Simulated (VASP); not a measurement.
Wanted: the native input for a VASP 6.6.1 run.

```yaml
Task: electric field gradients
Functional: PBE
Potentials_or_basis: VASP PAW PBE potentials, release 64 (Ta_pv, C)
Cutoff: 520 eV
k_mesh: 11 × 11 × 6
Occupations: fermi-dirac, width 0.03 eV
Spin: no spin polarisation
Dipole_correction: no
Further_INCAR_settings: ALGO = Normal; EDIFF = 1e-08; NBANDS = 23
```

The structure of TaC lies in POSCAR:

```
TaC
1.0
    3.7253102902      0.0000000000      0.0000000000
   -1.8626551451      3.2262133483      0.0000000000
    0.0000000000      0.0000000000      4.3914217280
Ta C
2 2
Direct
    0.3333333333      0.6666666667     -0.0620001208
    0.6666666667      0.3333333333      0.4379998792
    0.3333333333      0.6666666667      0.4380001208
    0.6666666667      0.3333333333      0.9380001208
```

The cell comes from a database or a generator and needn't be the stable form of this composition.

One way to write it, as run:

INCAR

```
ALGO = Normal
EDIFF = 1E-8
ENCUT = 520
GGA = PE
ISIF = 2
ISMEAR = -1
LASPH = True
LCHARG = False
LEFG = True
LREAL = False
LWAVE = False
NBANDS = 23
NELM = 100
PREC = Accurate
SIGMA = 0.03
```

KPOINTS

```
k-points
0
Gamma
  11 11 6
```

Potentials or basis: VASP PAW PBE potentials, release 64 (Ta_pv, C).

Launch:

```bash
$ cat potpaw_PBE.64/Ta_pv/POTCAR potpaw_PBE.64/C/POTCAR > POTCAR
$ mpirun -np 1 vasp_std > vasp.out
```

It gave:

- Pressure: 0.5 GPa
- Band gap on the k mesh: none (metal or under the smearing width)

Run time: 42 s on 1 thread of Intel(R) Xeon(R) Platinum 8559C (Emerald Rapids), with other jobs on the host, peak memory 0.21 GiB.
